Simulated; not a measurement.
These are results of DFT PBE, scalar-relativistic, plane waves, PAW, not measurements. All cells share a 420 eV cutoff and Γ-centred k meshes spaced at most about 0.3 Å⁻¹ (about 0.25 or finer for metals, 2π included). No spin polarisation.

These are static total energies at zero pressure.

Two forms of Sc2BSb3 were relaxed alike.

1.

```yaml
crystal:
  lattice:
    - [6.30366, 0.00000, 0.00000]
    - [-3.15183, 5.45913, 0.00000]
    - [0.00000, 0.00000, 4.55652]
  atoms:
    - { symbol: Sc, position: [0.33333, 0.66667, 0.00000] }
    - { symbol: Sc, position: [0.66667, 0.33333, 0.00000] }
    - { symbol: B, position: [0.00000, 0.00000, 0.00000] }
    - { symbol: Sb, position: [0.50000, 0.00000, 0.50000] }
    - { symbol: Sb, position: [0.00000, 0.50000, 0.50000] }
    - { symbol: Sb, position: [0.50000, 0.50000, 0.50000] }
```

2.

```yaml
crystal:
  lattice:
    - [5.05626, 0.00000, 0.00000]
    - [-2.52813, 4.37885, 0.00000]
    - [0.00000, 0.00000, 5.95350]
  atoms:
    - { symbol: Sc, position: [0.66667, 0.33333, 0.24742] }
    - { symbol: Sc, position: [0.66667, 0.33333, 0.75258] }
    - { symbol: B, position: [0.00000, 0.00000, 0.00000] }
    - { symbol: Sb, position: [0.00000, 0.00000, 0.50000] }
    - { symbol: Sb, position: [0.33333, 0.66667, 0.00000] }
    - { symbol: Sb, position: [0.33333, 0.66667, 0.50000] }
```

Problem. Which form is favoured at zero pressure, and by what margin per atom?

Solution. Cell 2 is lower, by 60 meV/atom. Cell 1 has space group P6/mmm (No. 191), 26.1 Å³/atom and no gap on its mesh; cell 2 has space group P-6m2 (No. 187), 22.0 Å³/atom and no gap. Counting B or Sb atoms around Sc (for each partner element, those within 1.25 times its shortest distance or 1.15 times the sum of covalent radii, where it is the nearest in units of that sum or under 1.3; a plus sign parts groups by distance over the sum of covalent radii), cell 1 has Sc 6 and cell 2 has Sc 9+3. Cell 2 holds Sb–Sb bonds in all directions (shortest 2.92 Å); in cell 1 the shortest Sb–Sb distance is 3.15 Å, near bonding range too. The denser one is the lower, and pressure would at first widen the difference. Even the lower one lies +0.28 eV/atom against the reference forms of the elements (uncorrected), so neither is stable at this level. In cell 1, Sc is surrounded by 6 Sb at 2.92 Å, 3 Sc at 3.64 Å and 3 B at 3.64 Å; B has 6 Sc at 3.64 Å and 12 Sb at 3.89 Å (long against covalent radii, as for large ions); Sb has 4 Sc at 2.92 Å, 4 Sb at 3.15 Å and 4 B at 3.89 Å. In cell 2, around Sc lie 2 Sc at 2.95–3.01 Å, 9 Sb at 3.27–3.28 Å and 3 B at 3.27 Å; B has 5 Sb at 2.92–2.98 Å and 6 Sc at 3.27 Å; Sb on its first site has 3 Sb at 2.92 Å, 2 B at 2.98 Å and 6 Sc at 3.28 Å; 2 more sites not described. Both come from invented guesses. The lowest form computed isn't among them: it has space group P-4m2 (No. 115), 20.8 Å³/atom and lies 0.47 eV/atom below the best shown.

Spin–orbit coupling, which can matter for Sb, is left out. Cells relaxed within their symmetry can be saddle points. Some candidate types were left out of the draw beforehand, so a known form may be missing.
